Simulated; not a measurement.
# CsBr: the cell at several levels of theory

One table from this session's results is given with a row withheld; the runs are named, their logs left out.

Program: an electronic-structure code. PAW datasets, plane waves, zero pressure. Spin-unpolarised throughout. Whether this structure exists isn't addressed.

**The cell**

The symmetry is Fm-3m (No. 225, cubic); conventional cell a = 7.372 Å, 50.07 Å³ an atom. Cs has 6 Br at 3.69 Å; Br has 6 Cs at 3.69 Å.

Structure file:

```
CELL_PARAMETERS angstrom
0.00000 3.68583 3.68583
3.68583 0.00000 3.68583
3.68583 3.68583 0.00000
ATOMIC_POSITIONS crystal
Cs 0.00000 0.00000 0.00000
Br 0.50000 0.50000 0.50000
```

The first run:

File input.yaml:

```yaml
crystal:
  lattice:
    - [0.0, 3.685829, 3.685829]
    - [3.685829, 0.0, 3.685829]
    - [3.685829, 3.685829, 0.0]
  atoms:
    - { symbol: Cs, position: [0.0, 0.0, 0.0] }
    - { symbol: Br, position: [0.5, 0.5, 0.5] }
kpoints:
  mp_grid: { grid: [6, 6, 6] }
hamiltonian:
  xc: pbe
scf:
  occupations: { method: fermi_dirac, width: 0.02 }
relax:
  f_tol: 0.005
  cell: {}
```

Started as:

```bash
$ dft run input.yaml --threads 2 --pin off --max-ram 2211MiB --backend cpu --events-out ev --progress --plain --runs-dir out
```

Steps of the session up to this table: Relaxing with PBE; Relaxing with r2SCAN; PBEsol: cell and atoms; Relaxation with LDA; HSE06: cell and atoms.

One of the session's tables, all rows but one given; the rest of the session is left out.

It belongs to the step «The cells side by side». 

```
 level  a (Å)  volume (Å³/atom)
   PBE      ?                 ?
r2SCAN  7.314            48.906
PBEsol  7.194            46.531
   LDA  7.025            43.339
 HSE06  7.351            49.657
```

Q: Estimate the row for PBE from the others.

The run gave: a (Å): 7.390; volume (Å³/atom): 50.458. In the column «a (Å)» it is the highest.

In words: The first relaxation changed the volume by +0.8 % from the start. The volume runs from LDA (least) to PBE (most), a spread of 16.4 %, or 5.2 % in length if all axes shared it alike. The meshes differ: PBE 6×6×6, r2SCAN 6×6×6, PBEsol 6×6×6, LDA 6×6×6, HSE06 4×4×4.

Wall times with 2 atoms in the input: PBE relaxation, 5.7 s; PBEsol relaxation, 6.4 s; LDA relaxation, 7.3 s; r2SCAN relaxation, 15 s; HSE06 relaxation, 90 s. They ran on 2 threads (processor not recorded). The times give a sense of scale, and aren't a controlled comparison. The program was a development build.
